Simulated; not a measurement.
Relaxing zirconium (bcc)

Method: DFT, LDA (PW92), plane waves (420 eV) with PAW, scalar-relativistic. The PAW files were generated under PBE, with cores re-solved for the functional.

k-point mesh 12×12×12, Fermi-Dirac smearing 0.1 eV, no spin polarisation. Cell and atoms relax.

Starting structure:

```
Zr
1.0
    -1.79878    1.79878    1.79878
     1.79878   -1.79878    1.79878
     1.79878    1.79878   -1.79878
Zr
1
Direct
  0.00000 0.00000 0.00000
```

Question: The pressure at the start is -7.9 GPa. By how much does the volume change?

Answer: From 23.28 to 21.21 Å³ per atom, -8.9 %. The final cell has a = 3.488 Å.

Question: How much energy does the relaxation gain?

Answer: 54.8 meV per atom.

Path of the relaxation (the plane waves are chosen anew near the end, which can shift the energy a little):

```csv
step,E − E(final) (meV/atom),V (Å³/atom),P (GPa),max force (eV/Å)
0,54.75,23.281,-7.92,0.000
1,20.82,20.039,6.00,0.000
2,0.06,21.319,-0.52,0.000
3,-0.13,21.211,-0.03,0.000
4,0.00,21.211,-0.03,0.000
```

Time and hardware: the run behind this took 4.3 s (wall time) on 2 threads (processor not recorded). The program was a development build.
